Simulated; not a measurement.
A generator proposed this cell of Mg5NiSe6.

```yaml
crystal:
  lattice:
    - [4.11363, 0.00000, 0.00000]
    - [-2.05682, 3.56251, 0.00000]
    - [0.00000, 0.00000, 18.05378]
  atoms:
    - { symbol: Mg, position: [0.00000, 0.00000, 0.66667] }
    - { symbol: Mg, position: [0.00000, 0.00000, 0.00000] }
    - { symbol: Mg, position: [0.00000, 0.00000, 0.33333] }
    - { symbol: Mg, position: [0.00000, 0.00000, 0.83333] }
    - { symbol: Mg, position: [0.00000, 0.00000, 0.16667] }
    - { symbol: Ni, position: [0.00000, 0.00000, 0.50000] }
    - { symbol: Se, position: [0.33333, 0.66667, 0.75000] }
    - { symbol: Se, position: [0.33333, 0.66667, 0.08333] }
    - { symbol: Se, position: [0.33333, 0.66667, 0.41667] }
    - { symbol: Se, position: [0.66667, 0.33333, 0.91667] }
    - { symbol: Se, position: [0.66667, 0.33333, 0.25000] }
    - { symbol: Se, position: [0.66667, 0.33333, 0.58333] }
```

These are results of an electronic-structure code, DFT PBE, scalar-relativistic, plane waves, PAW, not measurements. Cutoff 420 eV; k points 6×6×1 on the computed 12-atom cell (Γ-centred); Gaussian smearing, width 0.10 eV; collinear spin from starting moments 0.0 0.0 0.0 0.0 0.0 2.0 0.0 0.0 0.0 0.0 0.0 0.0 μB.

The zero of energy is the elements' standard structures at the same level; no fitted shifts are applied.

Question: How far from equilibrium is it?

Answer: The pressure is -4.2 GPa (the mean over three directions, positive in compression), the largest force is 0.81 eV/Å, and the energy is −0.91 eV/atom against the elements. The shortest distance is 2.81 Å.

Question: How much does it gain on relaxing, and where does it end?

Answer: Relaxing gains about 0.10 eV/atom in 9 ionic steps and ends at −1.016 eV/atom on the finer mesh. The symmetry stays P-3m1 (No. 164). The volume per atom shrinks by 8.4 %, from 22.0 to 20.2 Å³. The shortest distance goes from 2.81 Å (Mg–Se and Ni–Se) to 2.59 Å (Ni–Se). The ratio c/a of the conventional cell changes by a factor of 1.11. Conventional cell: a = 3.854 Å, c = 18.849 Å. Mg on a site of symmetry 3m is surrounded by 6 Se at 2.75–2.76 Å, 1 Ni at 2.96 Å and 1 Mg at 3.23 Å; around Ni lie 6 Se at 2.59 Å and 2 Mg at 2.96 Å; Se on its first site is surrounded by 6 Mg at 2.75 Å; 4 more sites not described.

The last run used collinear spin, a 12×12×2 mesh (in the run's order of axes) for its 12-atom cell and Gaussian smearing of 0.02 eV. No Hubbard U is applied to the 3d shell of Ni. The reference form of Se is held partly by dispersion forces, which this level lacks. Another magnetic order may lie lower. The relaxation can't lower the symmetry of the start. Symmetry constrained the relaxation, so the result can be a saddle point.

Wall-clock times with 12 atoms in the input, where recorded: PBE single point, 86 s; PBE cell relaxation (2 runs), 5.7 to 19 min each. They ran on one thread of Intel Xeon at 2.5 GHz (Skylake/Cascade Lake). Launch command: `dft run input.yaml --threads 1 --pin off --max-ram 2560MiB --backend cpu --events-out ev --progress --plain --runs-dir out`. This isn't a like-for-like benchmark. The hosts were shared, so the times are rough. The program was a development build.
